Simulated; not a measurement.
A sheet of SrI2 under strain

A free-standing layer, 3 atoms in a cell of 4.528 × 4.528 Å at 120° (1H type), 4.03 Å between its outer nuclei, built from a prototype, its stability not tested in these runs. The program: PBE+D3(BJ), PAW, 420 eV, 6×6×1 mesh. It is strained by x per cent equally along both axes, atoms relaxed; y is the tensile stress along x per length. The small cell can't ripple, as a free sheet would under compression.

```
x (%) y (N/m)
 -4.0    -1.31
 -2.0    -0.61
  0.0    -0.02
  2.0     0.50
  4.0     0.95
  7.0        ?
```

Fit y = c1 x + c2 x² to the other rows, give the stiffness, and predict the missing row.

Least squares on the rows shown. y = 0.2815 x − 0.01140 x². The stiffness C11 + C12 is 100 c1 = 28 N/m, and the parabola would peak at x = 12 %, far outside the rows, so that is no strength. At x = 7.0 the fit asked for gives 1.41 N/m. The run gave 1.52 N/m, so the fit is 0.11 N/m too low, 3.9 % of the span of the series, against an rms of 0.01 N/m on the fitted rows. The row lies outside the fitted range. With a term in x³ added, a fit to the same known rows predicts 1.52 N/m, so most of the miss is curvature that the known rows already hold.

Wall-clock times with 3 atoms in the input, where recorded: PBE+D3(BJ) cell relaxation, 36 s; PBE+D3(BJ) relaxation (5 runs), 56 to 74 s each. They ran on one thread (processor not recorded). The times give a sense of scale, and aren't a controlled comparison. The program was a development build.
